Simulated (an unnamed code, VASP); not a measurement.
## Two plane-wave programs on MgSe

```xyz
2
Lattice="0.0448 3.0183 3.0183 3.0183 0.0448 3.0183 3.0183 3.0183 0.0448" Properties=species:S:1:pos:R:3 pbc="T T T"
Mg    0.0077    0.0077    0.0077
Se    1.5127    1.5127    1.5127
```

Change from the starting cell: shear_111 strain +2.3%.

Alike in both runs: task single point; functional PBE; k mesh 8 × 8 × 8; occupations fermi-dirac, width 0.02 eV; no spin polarisation.

|  | VASP | unnamed code |
| --- | --- | --- |
| version | VASP 6.6.1 | unnamed code |
| potentials or method | VASP PAW PBE potentials, release 64 (Mg, Se) | plane waves, PAW |
| plane-wave cutoff (eV) | 520 | 420 |
| valence electrons in the cell | 8 | 26 |

|  | VASP | unnamed code | unnamed code less VASP |
| --- | --- | --- | --- |
| gap on the k mesh at the Fermi level (eV) | 2.49 | 2.50 | +0.008 |
| pressure (GPa) | 0.0 | 0.1 | +0.05 |
| largest component of the traceless stress (GPa) | 0.37 | 0.37 | -0.003 |
| rms of the force components (eV/Å) | 0.003 | 0.003 | +0.0002 |

Atom by atom the forces differ by 0.000 eV/Å (rms over components). With one functional, cell and mesh, what is left measures potentials, basis and numerics. The two sets of potentials don't hold the same shells in valence.
